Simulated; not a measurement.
Computed with an electronic-structure code, DFT PBE, scalar-relativistic, plane waves, PAW. Settings: cutoff 420 eV, Γ-centred meshes spaced at most about 0.3 Å⁻¹, and about 0.25 Å⁻¹ or finer for metals (2π included), Gaussian smearing. No spin polarisation.

Each guess is relaxed in cell and atoms at zero pressure, on a coarse mesh first where it starts far from rest and then on a converged one. The steps can't lower the symmetry of the start, but it can rise. Energies are static (0 K, no zero-point motion).

Two unrelaxed guesses for Si₃S₂:

A.

```
Si S
1.0
    -2.52260    2.52260    4.34294
     2.52260   -2.52260    4.34294
     2.52260    2.52260   -4.34294
Si S
3 2
Direct
  0.24614 0.24614 0.00000
  0.75386 0.75386 0.00000
  0.00000 0.00000 0.00000
  0.50000 0.00000 0.50000
  0.00000 0.50000 0.50000
```

B.

```
Si S
1.0
     4.53292    0.00000    0.00000
     0.00000    4.53292    0.00000
     0.00000    0.00000    4.53292
Si S
3 2
Direct
  0.50000 0.00000 0.00000
  0.00000 0.50000 0.00000
  0.00000 0.00000 0.50000
  0.50000 0.50000 0.50000
  0.00000 0.00000 0.00000
```

Question: Do they relax into the same structure? If not, which is lower?

Answer: No. A ends lower, by 0.71 eV/atom. A: I4/mmm at 22.1 Å³/atom → I4/mmm at 17.7 Å³/atom; B: Pm-3m at 18.6 Å³/atom → Pm-3m at 21.1 Å³/atom. Counting S atoms around Si (those within 1.25 times the shortest such distance or 1.15 times the sum of covalent radii; the shortest distance is added where it is long for a bond; a slash parts the counts of unlike sites), the end of A has Si 4/4 from 2.7 Å and the end of B has Si 2. The end of A holds Si–Si chains (shortest 2.32 Å); in the end of B the shortest Si–Si distance is 3.34 Å. End of A. Conventional cell: a = 4.888 Å, c = 7.399 Å. Si on a site of symmetry 4mm has 1 Si at 2.32 Å, 1 Si at 2.54 Å and 4 S at 2.70 Å; around Si on a site of symmetry 4/mmm lie 4 S at 2.44 Å and 2 Si at 2.54 Å; S is surrounded by 2 Si at 2.44 Å and 4 Si at 2.70 Å. End of B. Conventional cell: a = 4.728 Å. Si is surrounded by 2 S at 2.36 Å, 4 S at 3.34 Å and 8 Si at 3.34 Å; S on its first site is surrounded by 12 Si at 3.34 Å (long contacts); S on its second site has 6 Si at 2.36 Å.

Ends held by symmetry can be saddle points. Neither end is the lowest form computed: that has space group P-1 (No. 2) and lies 0.38 eV/atom below the better end. Even the lowest of the cells shown lies +0.34 eV/atom against the elements. Some structure types and database cells were kept out of the candidates from the start, so a known form may be missing.
